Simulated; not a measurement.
SeO2, fluorite type; equations of state without spin from built-in PAW hard set, 700 eV.

PBE (k-mesh 19³, smearing 0.061 eV) gives V₀ = 11.023 Å³/atom and B₀ = 166 GPa.

Task: What does r²SCAN give (700 eV, k-mesh 12³, smearing 0.1 eV)?

Result: V₀ = 10.710 Å³/atom (-2.8 %) and B₀ = 185 GPa (+12 %).

This cubic structure is a model: it isn't the usual form of the substance at ambient conditions, and such phases are metastable or hypothetical. Potentials made with PBE were used with another functional (at least in: built-in PAW hard set, 700 eV (r²SCAN)).
